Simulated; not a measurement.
## What DFT gives for KNbO3

```yaml
crystal:
  lattice:
    - [8.13809, 0.00000, 0.00000]
    - [0.00000, 8.13809, 0.00000]
    - [0.00000, 0.00000, 8.13809]
  atoms:
    - { symbol: Nb, position: [0.00000, 0.00000, 0.00000] }
    - { symbol: Nb, position: [0.00000, 0.00000, 0.50000] }
    - { symbol: Nb, position: [0.00000, 0.50000, 0.00000] }
    - { symbol: Nb, position: [0.00000, 0.50000, 0.50000] }
    - { symbol: Nb, position: [0.50000, 0.00000, 0.00000] }
    - { symbol: Nb, position: [0.50000, 0.00000, 0.50000] }
    - { symbol: Nb, position: [0.50000, 0.50000, 0.00000] }
    - { symbol: Nb, position: [0.50000, 0.50000, 0.50000] }
    - { symbol: O, position: [0.26603, 0.00000, 0.00000] }
    - { symbol: O, position: [0.25000, 0.00000, 0.50000] }
    - { symbol: O, position: [0.25000, 0.50000, 0.00000] }
    - { symbol: O, position: [0.25000, 0.50000, 0.50000] }
    - { symbol: O, position: [0.73397, 0.00000, 0.00000] }
    - { symbol: O, position: [0.75000, 0.00000, 0.50000] }
    - { symbol: O, position: [0.75000, 0.50000, 0.00000] }
    - { symbol: O, position: [0.75000, 0.50000, 0.50000] }
    - { symbol: O, position: [0.00000, 0.26603, 0.00000] }
    - { symbol: O, position: [0.00000, 0.25000, 0.50000] }
    - { symbol: O, position: [0.00000, 0.73397, 0.00000] }
    - { symbol: O, position: [0.00000, 0.75000, 0.50000] }
    - { symbol: O, position: [0.50000, 0.25000, 0.00000] }
    - { symbol: O, position: [0.50000, 0.25000, 0.50000] }
    - { symbol: O, position: [0.50000, 0.75000, 0.00000] }
    - { symbol: O, position: [0.50000, 0.75000, 0.50000] }
    - { symbol: O, position: [0.00000, 0.00000, 0.26603] }
    - { symbol: O, position: [0.00000, 0.00000, 0.73397] }
    - { symbol: O, position: [0.00000, 0.50000, 0.25000] }
    - { symbol: O, position: [0.00000, 0.50000, 0.75000] }
    - { symbol: O, position: [0.50000, 0.00000, 0.25000] }
    - { symbol: O, position: [0.50000, 0.00000, 0.75000] }
    - { symbol: O, position: [0.50000, 0.50000, 0.25000] }
    - { symbol: O, position: [0.50000, 0.50000, 0.75000] }
    - { symbol: K, position: [0.25000, 0.25000, 0.25000] }
    - { symbol: K, position: [0.25000, 0.25000, 0.75000] }
    - { symbol: K, position: [0.25000, 0.75000, 0.25000] }
    - { symbol: K, position: [0.25000, 0.75000, 0.75000] }
    - { symbol: K, position: [0.75000, 0.25000, 0.25000] }
    - { symbol: K, position: [0.75000, 0.25000, 0.75000] }
    - { symbol: K, position: [0.75000, 0.75000, 0.25000] }
    - { symbol: K, position: [0.75000, 0.75000, 0.75000] }
```

Level: PBE, with U_eff = 4.78 eV on Nb d (all-electron-ortho-atomic projectors), collinear spin; 420 eV; 3×3×3 Γ-centred mesh; fermi-dirac occupations (width 0.0812 eV); the program, fixed geometry. The cell carries a charge of -1 e on a uniform background.

Magnetic state (reached from a saved solution, and it need not be the lowest): Nb1 up.

Contacts: Nb–O at 1.90 Å: least valence density 1.04 e/Å³ and ELF 0.26 there. K–O at 2.88 Å: least valence density 0.09 e/Å³ and ELF 0.03 there, a closed-shell (ionic or weak) contact. These are pseudo-fields; inside the PAW spheres they differ from the all-electron ones.
Charges: Bader charges in e: K +0.82, Nb +2.52 to +2.89, O -1.26. In the mean Nb gives up most and O takes most.
Moments: Nb1 +0.85 μB of spin moment in Bader basins; net size 1.00 μB a cell.
Forces: The largest is on O25 (and as large on other atoms): 2.75 eV/Å, components (-0.10, -0.10, -2.75). It makes 177° with the line to a nearest neighbour, Nb2 at 1.90 Å, pointing away from it.
Electronic structure: The gap on the k mesh is 1.25 eV; the mesh may miss the band edges, so the true gap of this level can be smaller.
Band edges: Within 0.7 eV of the edges, the states project mainly on O p (51 %) and Nb d (46 %) below the gap and on Nb d (91 %) above it.

Origin: a cell with a point defect, so it need not be a known compound. Caveats: the state breaks the symmetry of the cell; an odd or shifted mesh can miss the band edges, so this level's true gap may be smaller; atoms or cell far from equilibrium; charged cell with a uniform background.

Timing: the run behind this (40 atoms in its input) took 4.6 min on 4 threads (processor not recorded). The program was a development build.
